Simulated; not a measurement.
NiH₁₂Cl₂O₆ — contact hyperfine fields

Cell: a COD entry, ions relaxed with PBE at fixed cell.

Space group C2/m (No. 12); a = 10.2300, b = 7.0500, c = 6.5700 Å, β = 122.17°.

```
site  Wyckoff  site symmetry       x       y       z
  Ni       2a            2/m  0.0000  0.0000  0.0000
  H2       8j              1  0.6084  0.8050  0.2771
  H6       8j              1  0.4421  0.2336  0.2247
 H10       4i              m  0.1851  0.0000  0.5479
 H12       4i              m  0.2665  0.0000  0.8316
  Cl       4i              m  0.2724  0.0000  0.1553
 O16       8j              1  0.5364  0.7004  0.2577
 O20       4i              m  0.2862  0.0000  0.6992
```

One atom of each set is listed; the run and its k-mesh use a cell of 21 atoms with edges of 6.21, 6.21, 6.57 Å.

The numbers come from a DFT calculation (PBE+U (U = 6.0 eV on Ni d), plane waves and PAW, scalar-relativistic, collinear spin, 420 eV cutoff, Γ-centred 4×4×4 k-points, Fermi–Dirac smearing 0.02 eV). Start moments as typed (μB): 2 on each Ni, none on the rest.

B_c = (2μ₀/3)μB(ρ↑ − ρ↓), with the spin density averaged over the Thomson radius around the nucleus, 7.77 T per e/Å³, positive along the up direction of the run. The valence column is what the valence and semicore waves of the PAW files give as listed; the rest comes from solving these waves and the inner shells again in each spin's potential.

**Question.** Give the site moments and the Fermi-contact fields.

**Answer.** The cell's net moment is 2.00 μB; the site moments, counted in spheres around the atoms, add up to 1.83 μB, and the difference lies between the spheres. One atom of each set is listed.

```json
{"site": "Ni", "m (μB)": "1.71", "B_c (T)": "-16.6", "valence column (T)": "23.2", "rest (T)": "-39.8"}
{"site": "H2", "m (μB)": "0.00", "B_c (T)": "0.0", "valence column (T)": "0.0", "rest (T)": "0.0"}
{"site": "H6", "m (μB)": "0.00", "B_c (T)": "0.0", "valence column (T)": "0.0", "rest (T)": "0.0"}
{"site": "H10", "m (μB)": "0.00", "B_c (T)": "0.0", "valence column (T)": "0.0", "rest (T)": "0.0"}
{"site": "H12", "m (μB)": "0.00", "B_c (T)": "0.0", "valence column (T)": "0.0", "rest (T)": "0.0"}
{"site": "Cl", "m (μB)": "0.03", "B_c (T)": "3.0", "valence column (T)": "3.0", "rest (T)": "-0.1"}
{"site": "O16", "m (μB)": "0.02", "B_c (T)": "3.5", "valence column (T)": "3.8", "rest (T)": "-0.3"}
{"site": "O20", "m (μB)": "0.00", "B_c (T)": "0.1", "valence column (T)": "0.1", "rest (T)": "0.0"}
```

On Ni the field amounts to -9.7 T per μB of the site's moment: core polarisation sets it against the moment.

The entry's hydrogen positions were far off; the other atoms hardly move on relaxation. All moments on Ni are parallel here (one such atom a cell), as the cell imposes; many such compounds order antiparallel, where fields on atoms that lie between magnetic neighbours largely cancel. The magnetic order is the one that the run reached from its start moments, not necessarily the measured one. Semilocal functionals underestimate core polarisation, so for a given moment the contact field on a magnetic ion comes out too small, by up to a factor of two. Orbital and dipolar fields are left out; they are small for half-filled shells and for d³ or d⁸ ions in regular octahedra, but can rival the contact field on other open-shell ions. Fields under about 2 T can be off by more than a tenth.

The run took 33 s of wall time (2.1 min of CPU time) and 1.7 GiB at its peak, on 4 threads of Arm Neoverse V1 (aarch64; 8 cores open to the job, memory cap 8.0 GiB, no GPU), a shared host with a load of 0.3 a core.
